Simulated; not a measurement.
Is this TiB structure a true minimum?

It was reached by relaxing an invented guess, and it needn't be the stable form of this composition.

Computed with DFT PBE, scalar-relativistic, plane waves, PAW. Settings: cutoff 420 eV, Γ-centred mesh 16×16×16 on the computed 4-atom cell, Gaussian smearing of 0.10 eV; no spin polarisation.

The cell below (4 atoms, space group Cmcm (No. 63)) is relaxed within its symmetry.

```cif
data_structure
_symmetry_space_group_name_H-M 'P 1'
_symmetry_Int_Tables_number 1
_cell_length_a 4.5507
_cell_length_b 4.5507
_cell_length_c 3.0536
_cell_angle_alpha 90.000
_cell_angle_beta 90.000
_cell_angle_gamma 137.693
_cell_volume 42.56
loop_
_atom_site_label
_atom_site_type_symbol
_atom_site_fract_x
_atom_site_fract_y
_atom_site_fract_z
_atom_site_occupancy
Ti1 Ti 0.85622 0.14378 0.75000 1
Ti2 Ti 0.14378 0.85622 0.25000 1
B1 B 0.55821 0.44179 0.75000 1
B2 B 0.44179 0.55821 0.25000 1
```

For the test a repeat of it with 8 atoms (edges 3.05, 4.55, 6.50 Å) was strained at random (σ = 1.5 % a component), the atoms were moved at random (σ = 0.10 Å), and all was relaxed again on a coarse 8×6×4 mesh (in the run’s order of axes) with 0.20 eV smearing, with no symmetry imposed.

Problem. Is the structure stable against such a distortion?

Solution. It returns, within 1 meV/atom of the unmoved cell on that mesh and with the same symmetry when read at 0.1 Å. No instability shows in this cell; modes of other wave vectors, which need another repeat, aren't tested.

Wall time of the runs, where recorded: PBE single point (8 atoms), 15 s; PBE cell relaxation (2 runs, 4 to 8 atoms), 99 s to 3.1 min each. They ran on one thread of Intel Xeon Platinum 8259CL (Skylake/Cascade Lake). Launch command: `dft run input.yaml --threads 1 --pin off --max-ram 3072MiB --backend cpu --events-out ev --progress --plain --runs-dir out`. This isn't a like-for-like benchmark. The hosts were shared, so the times are rough. The program was a development build.
